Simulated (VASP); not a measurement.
# NiO (P-6m2) in VASP: notebook, part 2 of 2

VASP 6.6.1. The steps go on from the part before.

## (3) Single point, r2SCAN+U, collinear spin, random start

This run uses another cell than the first one: it holds 2 atoms, not 4.

INCAR reads:

```
SYSTEM = NiO
PREC = Accurate ; ENCUT = 520
EDIFF = 1E-6 ; ISMEAR = 0
SIGMA = 0.05 ; LREAL = .False.
LASPH = .True. ; NELM = 120
ALGO = Normal ; ISIF = 2
LWAVE = .False. ; LCHARG = .False.
ISPIN = 2 ; MAGMOM = 0.04 0
LORBIT = 11 ; LMAXMIX = 4
LDAU = .True. ; LDAUTYPE = 2
LDAUL = 2 -1 ; LDAUU = 2 0
LDAUJ = 0 0 ; LDAUPRINT = 1
METAGGA = R2SCAN ; LMIXTAU = .True.
NBANDS = 19
```

KPOINTS reads:

```
Automatic mesh
0
Gamma
  8 8 7
  0 0 0
```

POSCAR reads:

```
NiO
1.0
    2.7830607900      0.0000000000      0.0000000000
   -1.3915303900      2.4102013400      0.0000000000
    0.0000000000      0.0000000000      2.7161294400
Ni O
1 1
Direct
    0.0000000000      0.0000000000      0.0000000000
    0.6666666667      0.3333333333      0.5000000000
```

Potentials or basis: VASP PAW PBE potentials, release 64 (Ni, O).

Run with:

```sh
cat potpaw_PBE.64/Ni/POTCAR potpaw_PBE.64/O/POTCAR > POTCAR
mpirun -np 1 vasp_std > vasp.out
```

OUTCAR:

```text
SYSTEM = NiO
   PREC = Accurate
   ENCUT = 520
   EDIFF = 1E-6
   ISMEAR = 0
   LREAL = .False.
   LASPH = .True.
   NELM = 120
   ISIF = 2
   ISPIN = 2
   LORBIT = 11
   METAGGA = R2SCAN

 ion  position               nearest neighbor table
   1  0.000  0.000  0.000-   2 2.10   2 2.10   2 2.10   2 2.10   2 2.10   2 2.10
   2  0.667  0.333  0.500-   1 2.10   1 2.10   1 2.10   1 2.10   1 2.10   1 2.10

  LATTYP: Found a hexagonal cell.
 ALAT       =     2.7830607900
 C/A-ratio  =     0.9759504535

  Lattice vectors:

 A1 = (   2.7830607900,   0.0000000000,   0.0000000000)
 A2 = (  -1.3915303900,   2.4102013400,   0.0000000000)
[... 1320 lines left out ...]

 VOLUME and BASIS-vectors are now :
 -----------------------------------------------------------------------------
  energy-cutoff  :      520.00
  volume of cell :       18.22
      direct lattice vectors                 reciprocal lattice vectors
     2.783060790  0.000000000  0.000000000     0.359316621  0.207451548  0.000000000
    -1.391530390  2.410201340  0.000000000     0.000000000  0.414903097  0.000000000
     0.000000000  0.000000000  2.716129440     0.000000000  0.000000000  0.368170966

 POSITION                                       TOTAL-FORCE (eV/Angst)
 -----------------------------------------------------------------------------------
      0.00000      0.00000      0.00000        -0.000000     -0.000000      0.000000
      1.39153      0.80340      1.35806         0.000000      0.000000      0.000000
 -----------------------------------------------------------------------------------
    total drift:                                0.000005     -0.000003      0.000000

  FREE ENERGIE OF THE ION-ELECTRON SYSTEM (eV)
  ---------------------------------------------------
  free  energy   TOTEN  =       -17.4724755552 eV

  energy  without entropy=      -17.4708160506  energy(sigma->0) =      -17.47164580

 total charge

# of ion       s       p       d       tot
------------------------------------------
    1        0.316   0.401   8.402   9.118
    2        1.592   3.341   0.000   4.933
--------------------------------------------------
tot          1.908   3.742   8.402  14.051

 magnetization (x)

# of ion       s       p       d       tot
------------------------------------------
    1        0.000   0.000   0.017   0.017
    2        0.000   0.000   0.000   0.000
--------------------------------------------------
tot          0.000   0.000   0.017   0.017
```

stdout:

```text
POSCAR found type information on POSCAR NiO
 POSCAR found :  2 types and       2 ions
 scaLAPACK will be used
 -----------------------------------------------------------------------------
|                                                                             |
|                                                                             |
|     You enforced a specific xc type in the INCAR file but a different       |
|     I HOPE YOU KNOW WHAT YOU ARE DOING!                                     |
|                                                                             |
 -----------------------------------------------------------------------------

 LDA part: xc-table for (None), standard interpolation
 POSCAR, INCAR and KPOINTS ok, starting setup
 FFT: planning ... GRIDC
 FFT: planning ... GRID_SOFT
 FFT: planning ... GRID
 WAVECAR not read
 entering main loop
```

Run time: 80 s. Hardware: 1 thread of Intel Xeon Platinum 8488C (Sapphire Rapids), shared host; peak memory 0.16 GiB.

Results:

* Free energy: -17.4725 eV
* Pressure: -11.6 GPa
* Band gap on the k mesh: none (metal or under the smearing width)
* Net moment: 0.02 μB per cell
* Valence electrons inside the program's atomic spheres: Ni 9.12; O 4.93

Stress tensor (GPa, compression positive):
```
 -9.34   0.00   0.00
  0.00  -9.34   0.00
  0.00   0.00 -16.22
```

Eigenvalues of the final occupation matrices:
```csv
site,spin,trace,eigenvalues
site 1 d,1,4.22,0.71 0.71 0.92 0.92 0.97
site 1 d,2,4.21,0.70 0.70 0.92 0.92 0.97
```

Caveat: the PAW data sets were made with another functional, which shifts forces and pressure a little. The state reached can hang on the start; a lower one may exist.

## (4) Single point, r2SCAN+U, collinear spin, ferromagnetic start

This run uses another cell than the first one: it holds 2 atoms, not 4.

INCAR reads:

```
SYSTEM = NiO
  PREC = Accurate
  ENCUT = 520
  EDIFF = 1E-7
  ISMEAR = 0
  SIGMA = 0.05
  LREAL = .FALSE.
  LASPH = .TRUE.
  NELM = 100
  ALGO = Normal
  ISIF = 2
  LWAVE = .FALSE.
  LCHARG = .TRUE.
  ISPIN = 2
  MAGMOM = 1 0
  LORBIT = 11
  NUPDOWN = 4
  LMAXMIX = 4
  LDAU = .TRUE.
  LDAUTYPE = 2
  LDAUL = 2 -1
  LDAUU = 2 0
  LDAUJ = 0 0
  LDAUPRINT = 1
  METAGGA = R2SCAN
  LMIXTAU = .TRUE.
  LELF = .TRUE.
  LVHAR = .TRUE.
  NBANDS = 19
```

KPOINTS reads:

```
regular mesh
0
G
  8 8 7
  0 0 0
```

POSCAR is that of step 3.

Run with:

```sh
cat potpaw_PBE.64/Ni/POTCAR potpaw_PBE.64/O/POTCAR > POTCAR
mpirun -np 1 vasp_std > vasp.out
```

Run time: 77 s. Hardware: 1 thread of Intel Xeon Platinum 8488C (Sapphire Rapids), shared host; peak memory 0.16 GiB.

The run converged. Its results:

```
Free energy                                           : -11.8127 eV
Pressure                                              : 47.2 GPa
Net moment                                            : 4.00 μB per cell
Site moments                                          : Ni +2.59; O +1.01 μB
Valence electrons inside the program's atomic spheres : Ni 8.89; O 4.95
```

Stress tensor (GPa, compression positive):
```
35.79  0.00  0.00
 0.00 35.79  0.00
 0.00  0.00 70.03
```

Eigenvalues of the final occupation matrices:
```csv
site,spin,trace,eigenvalues
site 1 d,1,5.02,0.99 1.01 1.01 1.01 1.01
site 1 d,2,2.82,0.25 0.25 0.68 0.68 0.95
```

Caveat: the moment is held away from its start; the pressure on the cell as given is tens of GPa; the PAW data sets were made with another functional, which shifts forces and pressure a little; the total moment is fixed, so each spin has its own Fermi level; a cell with one magnetic atom can't hold antiferromagnetic order, which such compounds often take. The state reached can hang on the start; a lower one may exist.

## (5) The reference run

An earlier run on the cell as given: functional PBE; potentials or basis VASP PAW PBE potentials, release 64 (Ni, O); cutoff 520 eV; k mesh 11 × 11 × 10; occupations fermi-dirac, width 0.05 eV; collinear spin, ferromagnetic start; starting moments [1.0, 0.0] μB.

- Pressure: 4.8 GPa
- Band gap on the k mesh: none (metal or under the smearing width)
- Net moment: 1.84 μB per cell
- Site moments: Ni +1.39; O +0.40 μB
- Valence electrons inside the program's atomic spheres: Ni 9.01; O 4.95

## (6) Overview

```tsv
level	spin	U	fixed moment (μB)	k mesh	smearing	supercell matrix	gap on the mesh (eV)	pressure (GPa)	moment (μB)
r2SCAN+U	collinear, ferrimagnetic start	Ni d U = 2 eV	-	8 × 8 × 8	gaussian 0.05 eV	[0, 1, 1, 1, 0, 1, 1, 1, 0]	1.14	0.1	0.00
r2SCAN+U	collinear, random start	Ni d U = 2 eV	-	8 × 8 × 7	gaussian 0.05 eV	-	none	-11.6	0.02
r2SCAN+U	collinear, ferromagnetic start	Ni d U = 2 eV	4	8 × 8 × 7	gaussian 0.05 eV	-	-	47.2	4.00
PBE	collinear, ferromagnetic start	-	-	11 × 11 × 10	fermi-dirac 0.05 eV	-	none	4.8	1.84
```

Alike in all rows: task single point; potentials or basis VASP PAW PBE potentials, release 64 (Ni, O); cell as given; cutoff (eV) 520.

On the cell as given the gap runs from zero (r2SCAN+U) to 1.14 eV (r2SCAN+U); the meshes differ, which moves gaps too. The pressure there spans -11.6 GPa (r2SCAN+U) to 47.2 GPa (r2SCAN+U); a positive pressure means that this level wants a larger cell, a negative one a smaller.

Caveats: the PAW data sets were made with another functional, which shifts forces and pressure a little (some runs); a cell with one magnetic atom can't hold antiferromagnetic order, which such compounds often take (some runs); the moment is held away from its start (some runs); the pressure on the cell as given is tens of GPa (some runs); the total moment is fixed, so each spin has its own Fermi level (some runs); semilocal functionals often make such compounds metallic where correlation or magnetic order opens a gap, which also shifts bond lengths (some runs).

Absolute energies hang on the potentials; compare differences alone.
